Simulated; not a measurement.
GeS2: ³³S NMR of the central transition

Cell: a COD entry, ions relaxed with PBE at fixed cell.

```
CELL_PARAMETERS angstrom
0.00000 11.17000 3.43000
5.83000 0.00000 3.43000
5.83000 11.17000 0.00000
ATOMIC_POSITIONS crystal
Ge 0.00596 0.00596 0.99404
Ge 0.25596 0.25596 0.24404
Ge 0.00333 0.97156 0.27448
Ge 0.97156 0.00333 0.75063
Ge 0.49937 0.97552 0.27844
Ge 0.97552 0.49937 0.24667
S 0.23485 0.17807 0.91594
S 0.17807 0.23485 0.67114
S 0.57886 0.33406 0.07193
S 0.33406 0.57886 0.01515
S 0.66080 0.02394 0.30193
S 0.02394 0.66080 0.01333
S 0.23667 0.94807 0.22606
S 0.94807 0.23667 0.58920
S 0.75229 0.61320 0.50402
S 0.61320 0.75229 0.13049
S 0.11951 0.74598 0.63680
S 0.74598 0.11951 0.49771
```

Sites (sets of like atoms) are named by element and the number of their first atom in this list.

Computed with an electronic-structure code: DFT, r2SCAN, plane waves and PAW, scalar-relativistic, 500 eV cutoff, Γ-centred 6×6×6 k-points, Fermi–Dirac smearing 0.02 eV.

³³S has I = 3/2 and Q = -69.40 mb (Pyykkö 2018); at 28.2 T its Larmor frequency is ν₀ = 92.3 MHz. Only the quadrupole interaction is simulated: positions count from each site's isotropic chemical shift, and shift anisotropy, dipolar and J coupling are left out.

Question: What does the ³³S spectrum (static powder) show for each site?

Answer: 

| site | first shell | C_Q (MHz) | η | P_Q (MHz) | δ_QIS (ppm) | breadth (kHz) |
| --- | --- | --- | --- | --- | --- | --- |
| S7 | 2 Ge at 2.24–2.25 Å, angle 99° | 31.7 | 0.42 | 32.6 | -3125 | 1951 |
| S11 | 2 Ge at 2.23–2.25 Å, angle 100° | 33.5 | 0.43 | 34.5 | -3502 | 2200 |
| S15 | 2 Ge at 2.23 Å, angle 101° | 32.3 | 0.37 | 33.0 | -3197 | 1956 |

δ_QIS = −(ν_Q²/30ν₀²)[I(I+1) − 3/4](1 + η²/3) × 10⁶ ppm with ν_Q = 3|C_Q|/[2I(2I−1)]; it falls as 1/B₀² in ppm, and the breadth as 1/B₀ in kHz.

At S7, S11 and S15 V_zz stands upright on the plane of its two bonds (within 4°) in each case.

With ν_Q/ν₀ up to 0.18, terms beyond second order are no longer negligible.

The largest force is 0.4 eV/Å, so the atoms aren't at the calculated equilibrium and relaxing them would move these values. The database positions were far from equilibrium, so the relaxed structure may not be the compound's real one.

The run behind this (18 atoms in its input) took 99 s of wall time on 4 threads of Intel Xeon Platinum 8488C (Sapphire Rapids). Launch command: `dft run input.yaml --threads 4 --pin off --max-ram 8192MiB --backend cpu --events-out ev --progress --plain --runs-dir out`. The host was shared, so the time is rough. The program was a development build.
